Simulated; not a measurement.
What strain does to BSe (GaSe-type monolayer)

BSe (GaSe-type monolayer), relaxed with r2SCAN. In-plane lattice: a = 3.243 Å, b = 3.243 Å, γ = 120.0°; thickness between the outer nuclei 3.58 Å. B is surrounded by 1 B at 1.71 Å and 3 Se at 2.09 Å; Se is surrounded by 3 B at 2.09 Å.

The axes x, y and z are those of this cell:
```
B Se
1.0
     3.24309    0.00000    0.00000
    -1.62154    2.80859    0.00000
     0.00000    0.00000   30.51009
B Se
2 2
Cartesian
  0.0000 1.8724 11.8553
  0.0000 1.8724 10.1447
  1.6215 0.9362 12.7912
  1.6215 0.9362 9.2088
```
Two periodic directions, a and b.

Unstrained: The PBE gap is indirect, 2.658 eV (Γ to M), below the direct gap of 3.220 eV at Γ–M (0.40 of the way from Γ). r2SCAN gives an indirect gap of 2.989 eV, from Γ to Γ–M (0.83 of the way from Γ); the least direct gap is 3.589 eV at Γ–M (0.40 of the way from Γ). With HSE06 the valence top lies at Γ and the conduction bottom at M, 3.482 eV higher; the smallest vertical gap, at Γ–M (0.40 of the way from Γ), is 4.248 eV. Meshes: PBE 12×12×1, r2SCAN 12×12×1, HSE06 6×6×1. Strains are changes of length per length. After each strain the atoms were relaxed again with r2SCAN within the symmetry that the strain leaves, so tilts or polar shifts that break it weren't tested; points keep the names that they have in the unstrained zone. Note: simulated data, non-magnetic, for a generated structure that need not be the stable one.

Changes of the least gap in eV (an overlap counts as a negative gap):
```
                 strain  area change (%)  space group     PBE  r2SCAN   HSE06  energy rise, r2SCAN (meV/atom)
in-plane biaxial +1.0 %             +2.0            –  -0.026       –  -0.004                               –
uniaxial +2.5 % along y             +2.5            –  -0.214       –  -0.224                               –
in-plane biaxial +5.0 %            +10.3            –  -0.468       –  -0.372                               –
```

In-plane biaxial +1.0 %. HSE06: the gap goes from 3.482 to 3.478 eV (-0.004 eV); with HSE06 the top three valence levels at Γ, grouped 2+1 from the top over 274 meV, become 2+1 over 127 meV. Stress change with PBE, compression positive: xx -2.00, yy -2.00 N/m. For HSE06, dE_g/d ln A = -0.2 eV over this step.

Uniaxial +2.5 % along y, other directions held. HSE06: the gap goes from 3.482 to 3.258 eV (-0.224 eV); with HSE06 the top three valence levels at Γ, grouped 2+1 from the top over 274 meV, become 1+1+1 over 180 meV. Stress change with PBE, compression positive: xx -0.61, yy -4.20 N/m.

In-plane biaxial +5.0 %. HSE06: the gap goes from 3.482 to 3.110 eV (-0.372 eV); the edges go from Γ → M to (-0.089, 0.042, 0) → M; with HSE06 the top three valence levels at Γ, grouped 2+1 from the top over 274 meV, become 1+2 over 280 meV. Stress change with PBE, compression positive: xx -8.27, yy -8.27 N/m.

The runs are scalar-relativistic, without spin-orbit coupling.

Where an edge lies off the special points, it is a point of the mesh or the k point where a search put PBE's edge or least direct gap, reused for the other functionals, whose own edges may lie a little apart.

Coordinates of k points refer to the reciprocal vectors of the primitive cell of the runs.

The meshes of the hybrids are coarse, so their gaps aren't converged to the digits shown.

For some runs the program warns that the potential is rough where the density is thin, which bears on empty states near the vacuum.

The splittings at Γ are without spin-orbit coupling, which exceeds them in such compounds, regroups them and changes the shifts of the gap.

Wall time of the runs with 4 atoms in the input: PBE single point (4 runs), 3.3 to 6.2 s each; r2SCAN single point, 8 s; HSE06 single point (4 runs), 86 s to 1.9 min each. They ran on 4 threads of AMD EPYC 7R13 (Zen 3). Launch command: `dft run input.yaml --threads 4 --pin off --max-ram 5529MiB --backend cpu --events-out ev --progress --plain --runs-dir out`. This isn't a like-for-like benchmark. The hosts were shared, and the program was a development build.
